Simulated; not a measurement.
An input:

```yaml
crystal:
  lattice:
    - [2.710094025, 0.0, 0.0]
    - [-1.3550470125, 2.3470102723, 0.0]
    - [0.0, 0.0, 8.7007283179]
  atoms:
    - { symbol: Ru, position: [1.0, 1.0, 0.0] }
    - { symbol: Ru, position: [1.0, 1.0, 0.5] }
    - { symbol: Ru, position: [0.3333333333, 0.6666666667, 0.25] }
    - { symbol: Ru, position: [0.6666666667, 0.3333333333, 0.75] }
hamiltonian:
  xc: pbe
  pseudopotentials:
    kind: paw
    paw:
      Ru: "pseudopotentials/Ru.paw"
basis:
  ecutwfc: 420
  fft_grid_basis: typed
kpoints:
  mp_grid: { grid: [18, 18, 5], shift: [0, 0, 0] }
magnetization:
  spin_polarized: false
scf:
  occupations: { method: fermi_dirac, width: 0.1 }
output:
  write_density: true
  write_potential: true
  elf: true
  volumetric_format: npy
```

and its output:

```
Engine: dft, x86_64-unknown-linux-gnu
Pseudopotentials: kind: paw
Pseudopotential: Ru, paw, valence charge 16, recommended cutoff 420 eV (normal) 
Functional definition: PBE
  parameter kappa = 0.804
  parameter beta = 0.06672455060314922
  exchange = pbe_x(kappa = kappa, mu = beta*pi^2/3)
  correlation = pbe_c(beta = beta)
Crystal: 4 atoms, lattice volume = 55.342 Å³
Basis set: ecut = 420 eV, 1091 PW (Γ)
Bands: 39, of which v1, the nominal top of the filled ones, is band 32 counted from 1 (31 counted from 0)
Symmetry: 24 space group operations
Space group: P63/mmc (ITA 194), of the structure as read, at distance tolerance 3.8e-5 Å
k-points: 111 of 1620
Non-local potential: Ru, projectors of the file, l = 0: 3, l = 1: 2, l = 2: 2, l = 3: 1
PAW form: soft (Blöchl's): semilocal exchange-correlation on the pseudo side does not see the compensation charge
PAW one-centre angular grid: Ru, 590 points (default); XC on 64 Gauss nodes
Initial density: superposition of atomic densities (neutral atoms: chi_scale 0, normalization atom), corrected by the library's trained network
Initial wavefunctions: pseudopotential atomic-orbital guess
Functional: x = pbe(κ = 0.804, μ = 0.2195149727645171), c = pbe(β = 0.06672455060314922)
SCF iter   1: F=—  HF=-23514.501148 eV  |F-HF|=—  |Δ(HF+E_count)|=         —  Δρ=8.56e-3  dr2=1.39e-2  ethr=1.77e-3  ⟨swp⟩=5.2  Hψ=14453  notcnv=0
SCF iter   2: F=—  HF=-23514.504473 eV  |F-HF|=—  |Δ(HF+E_count)|=   3.33e-3  Δρ=4.73e-3  dr2=4.18e-3  ethr=2.17e-5  ⟨swp⟩=2.0  Hψ=7990  notcnv=0
SCF iter   3: F=—  HF=-23514.505423 eV  |F-HF|=—  |Δ(HF+E_count)|=   9.50e-4  Δρ=3.90e-4  dr2=4.50e-5  ethr=6.53e-6  ⟨swp⟩=1.9  Hψ=5336  notcnv=0
SCF iter   4: F=—  HF=-23514.505418 eV  |F-HF|=—  |Δ(HF+E_count)|=   5.81e-6  Δρ=1.01e-4  dr2=5.37e-6  ethr=7.03e-8  ⟨swp⟩=2.0  Hψ=7539  notcnv=0
SCF iter   5: F=—  HF=-23514.505417 eV  |F-HF|=—  |Δ(HF+E_count)|=   8.03e-7  Δρ=3.06e-5  dr2=3.02e-7  ethr=8.39e-9  ⟨swp⟩=2.0  Hψ=5974  notcnv=0
SCF iter   6: F=-23514.505417 eV  HF=-23514.505417 eV  |F-HF|=4.87e-10  |Δ(HF+E_count)|=   9.95e-9  Δρ=6.82e-6  dr2=1.57e-8  ethr=1.56e-10  ⟨swp⟩=2.9  Hψ=8872  notcnv=0
SCF 1 converged in 6 iterations: F = -23514.505417 eV  dr2 = 1.57e-8
SCF converged after 6 iterations
Free energy (F): -23514.505417 eV
Harris-Foulkes:  -23514.505417 eV  (|F-HF|=4.87e-10)
Internal energy: -23514.361840 eV  (E = F + TS)
E sigma→0 (E₀):  -23514.433629 eV
Entropy (-TS):   -0.143576 eV (-35.894 meV/atom)
Fermi energy:    22.958980 eV
--- Per-component energies (eV) ---
  E_band       = -241.863067
  E_kinetic    = 2055.116922
  E_local      = -5108.814196  (includes V_loc(G=0)·N_el)
  E_nonlocal   = 1372.230813
  E_hartree    = 1641.152599
  E_xc         = -761.690261
  E_vxc        = -956.229906  (∫ρ·V_xc dr)
  E_paw        = -13842.796896  (= ΣΔE_a)
  E_vpaw       = -886.466360  (= ΣTr[D̂ρ^β])
  E_aug_tail   = -0.000761  (compensation charges beyond the density's cutoff)
  E_ewald      = -8869.560059
  E_smearing   = -0.143576  (= −TS)
  E_closure    = 0.000000  (closes the sum)
  Σ components = -23514.505417   (vs F -23514.505417, Δ=0.00e0)
--- Band table (eV; the first three rows and the last of 111) ---
  k-point 0: bands = ["-50.0934", "-50.0213", "-49.9834", "-49.9100", "-20.5273", "-20.0420", "-19.9887", "-19.6562", "-19.6562", "-19.5945", "-19.5945", "-19.5673", "-19.5673", "-19.5047", "-19.5047", "-19.4802", "15.1099", "16.9554", "16.9817", "16.9930", "20.2407", "20.2416", "20.2416", "20.2537", "20.2676", "20.2676", "20.5335", "20.7967", "20.7967", "20.8911", "20.8911", "22.1705", "22.1705", "22.8751", "22.8751", "23.5264", "23.5264", "24.0960", "24.4666"]
  k-point 1: bands = ["-50.0892", "-50.0359", "-49.9687", "-49.9143", "-20.5028", "-20.1778", "-19.8506", "-19.6527", "-19.6527", "-19.6076", "-19.6076", "-19.5541", "-19.5541", "-19.5083", "-19.5083", "-19.5069", "15.2179", "16.5450", "16.9865", "17.1788", "20.0642", "20.2767", "20.2767", "20.3087", "20.3087", "20.4772", "20.7302", "20.7302", "20.8208", "20.8208", "20.8483", "22.2604", "22.2604", "22.8267", "22.8267", "23.6238", "23.6238", "23.7319", "24.3838"]
  k-point 2: bands = ["-50.0769", "-50.0582", "-49.9461", "-49.9269", "-20.4314", "-20.3196", "-19.7031", "-19.6424", "-19.6424", "-19.6266", "-19.6266", "-19.5841", "-19.5349", "-19.5349", "-19.5188", "-19.5188", "15.5295", "16.0031", "17.0684", "17.1615", "20.1524", "20.3290", "20.3686", "20.3686", "20.4027", "20.4027", "20.6086", "20.6086", "20.6666", "20.6666", "21.7893", "22.4649", "22.4649", "22.6788", "22.6788", "22.8450", "23.8720", "23.8720", "24.1613"]
  k-point 110: bands = ["-49.9042", "-49.9041", "-49.8661", "-49.8661", "-20.2750", "-20.2750", "-20.2575", "-20.1955", "-20.1154", "-20.1154", "-20.0266", "-20.0266", "-19.8033", "-19.7384", "-19.7277", "-19.7277", "17.9226", "17.9226", "18.5579", "18.6795", "18.9357", "18.9357", "19.1776", "19.1776", "20.2487", "20.2487", "20.2558", "20.2953", "21.8755", "21.8755", "22.7291", "22.7291", "24.0358", "24.1264", "24.3792", "24.3792", "30.4537", "30.4537", "30.4824"]
```

Command:

```sh
dft run input.yaml --threads 1 --pin off --max-ram 3584MiB --backend cpu --events-out ev --progress --plain --runs-dir out
```

On 1 thread of Intel(R) Xeon(R) Platinum 8259CL CPU @ 2.50GHz (Skylake/Cascade Lake) (shared host) this took about 14 s of wall time and 13 s of CPU time.
